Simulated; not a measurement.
The calculation used an electronic-structure code, DFT PBE, scalar-relativistic, plane waves, PAW. Settings: cutoff 420 eV, Γ-centred meshes spaced at most about 0.3 Å⁻¹, and about 0.25 Å⁻¹ or finer for metals (2π included), Gaussian smearing. No spin polarisation.

All energies are static (0 K, no zero-point motion).

Question: Order these relaxed structures of ZnCd2Te2S by energy, lowest first, with the energy over the lowest of them.
A.

```
Zn Cd Te S
1.0
     3.81874    0.00000    0.00000
     0.00000    4.07308    0.00000
     0.00000    0.00000   10.42963
Zn Cd Te S
1 2 2 1
Direct
  0.50000 0.50000 0.12936
  0.50000 0.50000 0.83608
  0.50000 0.00000 0.46387
  0.00000 0.00000 0.02352
  0.00000 0.50000 0.34706
  0.50000 0.00000 0.70011
```

B.

```
Zn Cd Te S
1.0
     5.36101    0.00000    0.00000
     0.00000    5.36101    0.00000
     0.00000    0.00000    6.09509
Zn Cd Te S
1 2 2 1
Direct
  0.50000 0.50000 0.00000
  0.50000 0.00000 0.50000
  0.00000 0.50000 0.50000
  0.50000 0.00000 0.00000
  0.00000 0.50000 0.00000
  0.00000 0.00000 0.50000
```

C.

```
Zn Cd Te S
1.0
     5.96269    0.00000    0.00000
     0.00000    5.96269    0.00000
     0.00000    0.00000    5.45065
Zn Cd Te S
1 2 2 1
Cartesian
  2.9813 2.9813 0.0000
  0.0000 2.9813 2.7253
  2.9813 0.0000 2.7253
  2.9813 2.9813 2.7253
  0.0000 0.0000 2.7253
  0.0000 0.0000 0.0000
```

Answer: A (0 meV/atom), B (172 meV/atom), C (258 meV/atom). Forms: A Pmm2; B P4/mmm; C P4/mmm. Counting S or Te atoms around Cd and Zn (for each partner element, those within 1.25 times its shortest distance or 1.15 times the sum of covalent radii, where it is the nearest in units of that sum or under 1.3; a plus sign parts groups by distance over the sum of covalent radii; a slash parts the counts of unlike sites): A has Zn 6, Cd 5/2+4; B has Zn 4, Cd 4; C has Zn 2, Cd 4. All come from invented guesses.

Spin–orbit coupling, which can matter for Te, is left out. Cells relaxed within their symmetry can be saddle points. Some structure types and database cells were kept out of the candidates from the start, so a known form may be missing.
